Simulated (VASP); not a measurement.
# CuO (P-6m2) in VASP: a series of runs

Runs on CuO. Level: PBE. Tasks: electric field gradients, core levels.

Program: VASP 6.6.1. These are calculated values, not measurements. Logs are shortened: lines on timing, memory, paths and dates and some standing lists are left out, and cuts for length are marked.

### Step 1. The structure

It takes space group P-6m2 (No. 187, hexagonal). Conventional cell: a = 2.836 Å, b = 2.836 Å, c = 2.768 Å, α = 90.00°, β = 90.00°, γ = 120.00°. Cu (site symmetry -6m2) has 6 O at 2.14 Å as nearest neighbours. O (site symmetry -6m2) is surrounded by 6 Cu at 2.14 Å.

Measurements of this composition are mostly on another form, of space group No. 15.

### Step 2. Electric field gradients, PBE

INCAR

```
PREC = Accurate
ENCUT = 520
EDIFF = 1E-8
ISMEAR = 0
SIGMA = 0.02
LREAL = F
LASPH = T
NELM = 80
ALGO = Normal
ISIF = 2
LWAVE = F
LCHARG = F
GGA = PE
LEFG = T
```

KPOINTS

```
regular mesh
0
Gamma
  11 11 10
```

POSCAR

```
CuO
1.0
    2.8363251100      0.0000000000      0.0000000000
   -1.4181625500      2.4563296000      0.0000000000
    0.0000000000      0.0000000000      2.7681127800
Cu O
1 1
Direct
    0.0000000000      0.0000000000      0.0000000000
    0.6666666667      0.3333333333      0.5000000000
```

Potentials or basis: VASP PAW PBE potentials, release 64 (Cu, O).

On the command line:

```
> cat potpaw_PBE.64/Cu/POTCAR potpaw_PBE.64/O/POTCAR > POTCAR
> mpirun -np 1 vasp_std > vasp.out
```

OUTCAR:

```text
PREC = Accurate
   ENCUT = 520
   EDIFF = 1E-8
   ISMEAR = 0
   LREAL = F
   LASPH = T
   NELM = 80
   ISIF = 2
   GGA = PE

 ion  position               nearest neighbor table
   1  0.000  0.000  0.000-   2 2.14   2 2.14   2 2.14   2 2.14   2 2.14   2 2.14
   2  0.667  0.333  0.500-   1 2.14   1 2.14   1 2.14   1 2.14   1 2.14   1 2.14

  LATTYP: Found a hexagonal cell.
 ALAT       =     2.8363251100
 C/A-ratio  =     0.9759504544

  Lattice vectors:

 A1 = (   2.8363251100,   0.0000000000,   0.0000000000)
 A2 = (  -1.4181625500,   2.4563296000,   0.0000000000)
 A3 = (   0.0000000000,   0.0000000000,   2.7681127800)

Analysis of symmetry for initial positions (statically):
=====================================================================
 Subroutine PRICEL returns:
 Original cell was already a primitive cell.

 Routine SETGRP: Setting up the symmetry group for a
 hexagonal supercell.

 Subroutine GETGRP returns: Found 12 space group operations
 (whereof 12 operations were pure point group operations)
 out of a pool of 24 trial point group operations.

The static configuration has the point symmetry D_3h.

Analysis of symmetry for dynamics (positions and initial velocities):
=====================================================================
 Subroutine PRICEL returns:
 Original cell was already a primitive cell.

 Routine SETGRP: Setting up the symmetry group for a
 hexagonal supercell.

 Subroutine GETGRP returns: Found 12 space group operations
 (whereof 12 operations were pure point group operations)
 out of a pool of 24 trial point group operations.

The dynamic configuration has the point symmetry D_3h.

 Subroutine INISYM returns: Found 12 space group operations
 (whereof 12 operations are pure point group operations),
 and found     1 'primitive' translations

----------------------------------------------------------------------------------------

                                     Primitive cell

  volume of cell :      19.2853

  direct lattice vectors                    reciprocal lattice vectors
     2.836325110  0.000000000  0.000000000     0.352568892  0.203555744  0.000000000
    -1.418162550  2.456329600  0.000000000     0.000000000  0.407111489  0.000000000
     0.000000000  0.000000000  2.768112780     0.000000000  0.000000000  0.361256957

  length of vectors
     2.836325110  2.836325109  2.768112780     0.407111488  0.407111489  0.361256957

  position of ions in fractional coordinates (direct lattice)
     0.000000000  0.000000000  0.000000000
     0.666666667  0.333333333  0.500000000

  ion indices of the primitive-cell ions
   primitive index   ion index
                 1           1
                 2           2

----------------------------------------------------------------------------------------

 KPOINTS: regular mesh

Automatic generation of k-mesh.
 Grid dimensions read from file:
 generate k-points for:   11   11   10

 Generating k-lattice:

  Cartesian coordinates                     Fractional coordinates (reciprocal lattice)
     0.032051717  0.018505068  0.000000000     0.090909091  0.000000000  0.000000000
     0.000000000  0.037010135  0.000000000     0.000000000  0.090909091  0.000000000
     0.000000000  0.000000000  0.036125696     0.000000000  0.000000000  0.100000000

  Length of vectors
     0.037010135  0.037010135  0.036125696

  Shift w.r.t. Gamma in fractional coordinates (k-lattice)
     0.000000000  0.000000000  0.000000000

 Subroutine IBZKPT returns following result:
 ===========================================

 Found     96 irreducible k-points:

[... 32 lines left out ...]
   ions per type =               1   1
   NGX,Y,Z   is equivalent  to a cutoff of  14.07, 14.07, 14.41 a.u.
   NGXF,Y,Z  is equivalent  to a cutoff of  28.13, 28.13, 28.83 a.u.
 SYSTEM =  unknown system
   PREC   = accura    normal or accurate (medium, high low for compatibility)
   ISTART =      0    job   : 0-new  1-cont  2-samecut
   ICHARG =      2    charge: 1-file 2-atom 10-const
   ISPIN  =      1    spin polarized calculation?
   LNONCOLLINEAR =      F non collinear calculations
   LSORBIT =      F    spin-orbit coupling
   LASPH  =      T    aspherical Exc in radial PAW
   ENCUT  =  520.0 eV  38.22 Ry    6.18 a.u.   5.27  5.27  5.15*2*pi/ulx,y,z
   NELM   =     80;   NELMIN=  2; NELMDL= -5     # of ELM steps
   EDIFF  = 0.1E-07   stopping-criterion for ELM
   LREAL  =      F    real-space projection
   EDIFFG = 0.1E-06   stopping-criterion for IOM
   NSW    =      0    number of steps for IOM
   IBRION =     -1    ionic relax: 0-MD 1-quasi-New 2-CG
   NFREE  =      0    steps in history (QN), initial steepest desc. (CG)
   ISIF   =      2    stress and relaxation
   ISYM   =      2    0-nonsym 1-usesym 2-fastsym
   POTIM  = 0.5000    time-step for ionic-motion
   TEBEG  =    0.0;   TEEND  =   0.0 temperature during run
   PSTRESS=    0.0 pullay stress
   NELECT =      17.0000    total number of electrons
   NUPDOWN=      -1.0000    fix difference up-down
   EMIN   =  10.00;   EMAX   =-10.00  energy-range for DOS
   EFERMI =   0.00;   METHOD = LEGACY
   ISMEAR =     0;   SIGMA  =   0.02  broadening in eV -4-tet -1-fermi 0-gaus
   EFERMI_NEDOS =   21; number of points for ismear=-14 and -15
   IALGO  =     38    algorithm
   IMIX   =      4    mixing-type and parameters
     AMIX     =   0.40;   BMIX     =  1.00
     AMIX_MAG =   1.60;   BMIX_MAG =  1.00
  volume/ion in A,a.u.               =       9.64        65.07
  Fermi-wavevector in a.u.,A,eV,Ry     =   1.569696  2.966296 33.524031  2.463947
  Thomas-Fermi vector in A             =   2.671540
   LORBIT       =      0    0 simple, 1 ext, 2 COOP (PROOUT), +10 PAW based schemes
   GGA     = PE    functional components
   LHFCALC =     F    Hartree Fock is set to
   AEXX    =    0.0000 exact exchange contribution
   IVDW    =     0    specifies the selected vdW correction
   LEPSILON=     F    determine dielectric tensor
   LRPA    =     F    only Hartree local field effects (RPA)
 non-spin polarized calculation
 Gauss-broadening in eV      SIGMA  =   0.02
  energy-cutoff  :      520.00
  volume of cell :       19.29
 maximum number of plane-waves:       533
 NGX is ok and might be reduce to    24
   NGX = 11   NGY = 11   NGZ = 11

 number of electron      17.0000005 magnetization

 Free energy of the ion-electron system (eV)
  ---------------------------------------------------
  ext. energy  EPLUGINS =         0.00000000
  ---------------------------------------------------
  free energy    TOTEN  =        -9.13602935 eV

  energy without entropy =       -9.13486066  energy(sigma->0) =       -9.13544501

 E-fermi :   5.7485     XC(G=0): -12.3482

 val. band max:        5.7464190287   @ k =   0.3636   0.0000   0.3000
 cond. band min:       5.7548955420   @ k =   0.2727   0.0000   0.3000
 fundamental gap:      0.0084765132
 Fermi energy:         5.7485394875

 k-point     1 :       0.0000    0.0000    0.0000
  band No.  band energies     occupation
      1     -13.4640      2.00000
      2       2.1982      2.00000
      3       2.1982      2.00000
      4       2.5519      2.00000
      5       3.1505      2.00000
      6       4.0167      2.00000
      7       4.0167      2.00000
      8       5.6245      2.00000
      9       5.6245      2.00000
     10       6.8560      0.00000
     11      20.9326      0.00000
     12      22.4417      0.00000
[... 331 lines left out ...]
 k-point    24 :       0.1818    0.0909    0.1000
  band No.  band energies     occupation
      1     -12.8713      2.00000
      2       0.6560      2.00000
      3       1.8393      2.00000
      4       2.3696      2.00000
      5       3.0248      2.00000
      6       3.8882      2.00000
      7       4.5215      2.00000
      8       4.9860      2.00000
      9       5.3012      2.00000
     10       9.8283      0.00000
     11      18.0755      0.00000
     12      20.9238      0.00000

 [... further k-points ...]

------------------------ aborting loop because EDIFF is reached ----------------------------------------

  FORCE on cell =-STRESS in cart. coord.  units (eV):
  Direction    XX          YY          ZZ          XY          YZ          ZX
  --------------------------------------------------------------------------------------
  -------------------------------------------------------------------------------------
  Total        0.3795429      0.3795429     -0.8682079      0.0000000      0.0000000      0.0000000
  in kB       31.5315323     31.5315323    -72.1286620      0.0000001      0.0000000      0.0000000
  external PRESSURE =      -3.0218658 kB  Pullay stress =       0.0000000 kB

 VOLUME and BASIS-vectors are now :
 -----------------------------------------------------------------------------
  energy-cutoff  :      520.00
  volume of cell :       19.29
      direct lattice vectors                 reciprocal lattice vectors
     2.836325110  0.000000000  0.000000000     0.352568892  0.203555744  0.000000000
    -1.418162550  2.456329600  0.000000000     0.000000000  0.407111489  0.000000000
     0.000000000  0.000000000  2.768112780     0.000000000  0.000000000  0.361256957

 POSITION                                       TOTAL-FORCE (eV/Angst)
 -----------------------------------------------------------------------------------
      0.00000      0.00000      0.00000         0.000000      0.000000      0.000000
      1.41816      0.81878      1.38406        -0.000000      0.000000      0.000000
 -----------------------------------------------------------------------------------
    total drift:                                0.000000     -0.000000      0.000000

  FREE ENERGIE OF THE ION-ELECTRON SYSTEM (eV)
  ---------------------------------------------------
  free  energy   TOTEN  =        -9.1360293535 eV

  energy  without entropy=       -9.1348606610  energy(sigma->0) =       -9.13544501

 Electric field gradients (V/A^2)
---------------------------------------------------------------------
 ion       V_xx      V_yy      V_zz      V_xy      V_xz      V_yz
---------------------------------------------------------------------
   1     -28.503   -28.502    57.005     0.000     0.000     0.000
   2     -13.742   -13.743    27.485    -0.001     0.000     0.000
---------------------------------------------------------------------

 Electric field gradients after diagonalization (V/A^2)
 (convention: |V_zz| > |V_xx| > |V_yy|)
----------------------------------------------------------------------
 ion       V_xx      V_yy      V_zz     asymmetry (V_yy - V_xx)/ V_zz
----------------------------------------------------------------------
   1     -28.503   -28.502    57.005       0.000
   2     -13.744   -13.741    27.485       0.000
----------------------------------------------------------------------

           NMR quadrupolar parameters

 Cq : quadrupolar parameter    Cq=e*Q*V_zz/h
 eta: asymmetry parameters     (V_yy - V_xx)/ V_zz
 Q  : nuclear electric quadrupole moment in mb (millibarn)
----------------------------------------------------------------------
 ion       Cq(MHz)       eta       Q (mb)
----------------------------------------------------------------------
   1       0.138       0.000       1.000
   2       0.066       0.000       1.000
----------------------------------------------------------------------
```

Run time: 10 s. Hardware: 1 thread of Intel Xeon 6975P-C (Granite Rapids), shared host; peak memory 0.15 GiB.

Results:

```
Free energy            : -9.1360 eV
Pressure               : -0.3 GPa
Band gap on the k mesh : none (metal or under the smearing width)
```

Stress tensor (GPa, compression positive):
```
 3.15  0.00  0.00
 0.00  3.15  0.00
 0.00  0.00 -7.21
```

Electric field gradients, principal values (V/Å²):
```tsv
atom	Vxx	Vyy	Vzz
1 Cu	-28.502	-28.503	57.005
2 O	-13.741	-13.744	27.485
```

Caveat: an odd number of electrons without spin polarisation forces a metal; a magnetic or distorted state may lie lower; the run has no spin polarisation; semilocal functionals often make such compounds metallic where correlation or magnetic order opens a gap, which also shifts bond lengths. With open d or f shells a metallic result of PBE can be an artefact of self-interaction; +U or a hybrid may open a gap.

### Step 3. Core levels, PBE

INCAR

```
PREC = Accurate ; ENCUT = 520
EDIFF = 1E-6 ; ISMEAR = 0
SIGMA = 0.02 ; LREAL = F
LASPH = T ; NELM = 60
ALGO = Fast ; ISIF = 2
LWAVE = F ; LCHARG = F
GGA = PE ; ICORELEVEL = 1
```

KPOINTS is that of step 2.

POSCAR is that of step 2.

Potentials or basis: VASP PAW PBE potentials, release 64 (Cu, O).

On the command line:

```
> cat potpaw_PBE.64/Cu/POTCAR potpaw_PBE.64/O/POTCAR > POTCAR
> mpirun -np 1 vasp_std > vasp.out
```

OUTCAR:

```text
PREC = Accurate
   ENCUT = 520
   EDIFF = 1E-6
   ISMEAR = 0
   LREAL = F
   LASPH = T
   NELM = 60
   ISIF = 2
   GGA = PE

 ion  position               nearest neighbor table
   1  0.000  0.000  0.000-   2 2.14   2 2.14   2 2.14   2 2.14   2 2.14   2 2.14
   2  0.667  0.333  0.500-   1 2.14   1 2.14   1 2.14   1 2.14   1 2.14   1 2.14

  LATTYP: Found a hexagonal cell.
 ALAT       =     2.8363251100
 C/A-ratio  =     0.9759504544

  Lattice vectors:

 A1 = (   2.8363251100,   0.0000000000,   0.0000000000)
 A2 = (  -1.4181625500,   2.4563296000,   0.0000000000)
 A3 = (   0.0000000000,   0.0000000000,   2.7681127800)

Analysis of symmetry for initial positions (statically):
=====================================================================
 Subroutine PRICEL returns:
 Original cell was already a primitive cell.

 Routine SETGRP: Setting up the symmetry group for a
 hexagonal supercell.

 Subroutine GETGRP returns: Found 12 space group operations
 (whereof 12 operations were pure point group operations)
[... 182 lines left out ...]
      2       2.1974      2.00000
      3       2.1974      2.00000
      4       2.5508      2.00000
      5       3.1500      2.00000
      6       4.0154      2.00000
      7       4.0154      2.00000
      8       5.6236      2.00000
      9       5.6236      2.00000
     10       6.8557      0.00000
     11      20.9325      0.00000
     12      22.4416      0.00000
[... 331 lines left out ...]
 k-point    24 :       0.1818    0.0909    0.1000
  band No.  band energies     occupation
      1     -12.8716      2.00000
      2       0.6556      2.00000
      3       1.8387      2.00000
      4       2.3689      2.00000
      5       3.0237      2.00000
      6       3.8870      2.00000
      7       4.5205      2.00000
      8       4.9851      2.00000
      9       5.3002      2.00000
     10       9.8279      0.00000
     11      18.0752      0.00000
     12      20.9241      0.00000

 [... further k-points ...]

------------------------ aborting loop because EDIFF is reached ----------------------------------------

  FORCE on cell =-STRESS in cart. coord.  units (eV):
  Direction    XX          YY          ZZ          XY          YZ          ZX
  --------------------------------------------------------------------------------------
  -------------------------------------------------------------------------------------
  Total        0.4264686      0.4264686     -0.8224220      0.0000000     -0.0000000     -0.0000000
  in kB       35.4300023     35.4300023    -68.3248808      0.0000001     -0.0000000     -0.0000000
  external PRESSURE =       0.8450413 kB  Pullay stress =       0.0000000 kB

 VOLUME and BASIS-vectors are now :
 -----------------------------------------------------------------------------
  energy-cutoff  :      520.00
  volume of cell :       19.29
      direct lattice vectors                 reciprocal lattice vectors
     2.836325110  0.000000000  0.000000000     0.352568892  0.203555744  0.000000000
    -1.418162550  2.456329600  0.000000000     0.000000000  0.407111489  0.000000000
     0.000000000  0.000000000  2.768112780     0.000000000  0.000000000  0.361256957

 POSITION                                       TOTAL-FORCE (eV/Angst)
 -----------------------------------------------------------------------------------
      0.00000      0.00000      0.00000        -0.000000      0.000000      0.000000
      1.41816      0.81878      1.38406         0.000000     -0.000000      0.000000
 -----------------------------------------------------------------------------------
    total drift:                                0.000000     -0.000000      0.000000

  FREE ENERGIE OF THE ION-ELECTRON SYSTEM (eV)
  ---------------------------------------------------
  free  energy   TOTEN  =        -9.1360295356 eV

  energy  without entropy=       -9.1348616541  energy(sigma->0) =       -9.13544559
```

stdout:

```text
POSCAR found type information on POSCAR CuO
 POSCAR found :  2 types and       2 ions
 scaLAPACK will be used
 LDA part: xc-table for (Slater+PW92), standard interpolation
 POSCAR, INCAR and KPOINTS ok, starting setup
 FFT: planning ... GRIDC
 FFT: planning ... GRID_SOFT
 FFT: planning ... GRID
 WAVECAR not read
 entering main loop
```

It took 10 s on 1 thread of Intel Xeon 6975P-C (Granite Rapids), shared host; peak memory 0.14 GiB.

What came out:

* Free energy: -9.1360 eV
* Pressure: 0.1 GPa
* Band gap on the k mesh: none (metal or under the smearing width)

Core levels (eV, on the scale of the bands):
```
atom                                                  levels
1 Cu  1s -8842.2, 2s -1054.4, 2p -908.9, 3s -106.4, 3p -63.7
 2 O                                               1s -500.4
```

Caveat: an odd number of electrons without spin polarisation forces a metal; a magnetic or distorted state may lie lower; the run has no spin polarisation; semilocal functionals often make such compounds metallic where correlation or magnetic order opens a gap, which also shifts bond lengths.
